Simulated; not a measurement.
Computed with DFT PBE, scalar-relativistic, plane waves, PAW. Cutoff 420 eV, Γ-centred meshes of about 0.25 Å⁻¹ or finer for metals and 0.3 Å⁻¹ for insulators (2π included), Gaussian smearing. No spin polarisation.

All energies are static (0 K, no zero-point motion).

Compare these two cells of La4Hf2O, each relaxed at this level.

A.

```cif
data_structure
_symmetry_space_group_name_H-M 'P4/mmm'
_symmetry_Int_Tables_number 123
_cell_length_a 3.4999
_cell_length_b 3.4999
_cell_length_c 15.3131
_cell_angle_alpha 90.000
_cell_angle_beta 90.000
_cell_angle_gamma 90.000
_cell_volume 187.57
loop_
_atom_site_label
_atom_site_type_symbol
_atom_site_symmetry_multiplicity
_atom_site_Wyckoff_symbol
_atom_site_fract_x
_atom_site_fract_y
_atom_site_fract_z
_atom_site_occupancy
La1 La 2 h 0.50000 0.50000 0.19085 1
La2 La 1 a 0.00000 0.00000 0.00000 1
La3 La 1 d 0.50000 0.50000 0.50000 1
Hf1 Hf 2 g 0.00000 0.00000 0.65403 1
O1 O 1 c 0.50000 0.50000 0.00000 1
```

B.

```cif
data_structure
_symmetry_space_group_name_H-M 'P-3m1'
_symmetry_Int_Tables_number 164
_cell_length_a 3.5160
_cell_length_b 3.5160
_cell_length_c 17.7402
_cell_angle_alpha 90.000
_cell_angle_beta 90.000
_cell_angle_gamma 120.000
_cell_volume 189.93
loop_
_atom_site_label
_atom_site_type_symbol
_atom_site_symmetry_multiplicity
_atom_site_Wyckoff_symbol
_atom_site_fract_x
_atom_site_fract_y
_atom_site_fract_z
_atom_site_occupancy
La1 La 2 d 0.66667 0.33333 0.91468 1
La2 La 2 c 0.00000 0.00000 0.72190 1
Hf1 Hf 2 d 0.66667 0.33333 0.56592 1
O1 O 1 a 0.00000 0.00000 0.00000 1
```

Task: Which is lower in energy, and by how much?

Result: A is lower, by 38 meV/atom. A has space group P4/mmm (No. 123), 26.8 Å³/atom and no gap on its mesh; B has space group P-3m1 (No. 164), 27.1 Å³/atom and no gap. Counting Hf or La atoms around O (for each partner element, those within 1.25 times its shortest distance or 1.15 times the sum of covalent radii, where it is the nearest in units of that sum or under 1.3; a plus sign parts groups by distance over the sum of covalent radii), A has O 4+2 and B has O 6. Both come from trial cells of a structure search.

These runs have no spin–orbit coupling, which can matter for Hf. A magnetic state wasn't ruled out in cells without spin, among them P-3m1. With atoms moved at random, A came back, yet its phonons dip to 17i cm⁻¹, so its stability is open. Other cells relaxed within their symmetry can be saddle points.

Wall-clock times, where recorded: PBE cell relaxation (2 runs, 7 atoms), 3.2 to 4.2 min each on one thread; PBE phonon run, 22 min on 3 threads. They ran on Intel Xeon at 2.7 GHz. Launch command of the longest: `dft run input.yaml --threads 3 --pin off --max-ram 7680MiB --backend cpu --events-out ev --progress --plain --runs-dir out`. The times give a sense of scale, and aren't a controlled comparison. The hosts were shared, so the times are rough. The program was a development build.
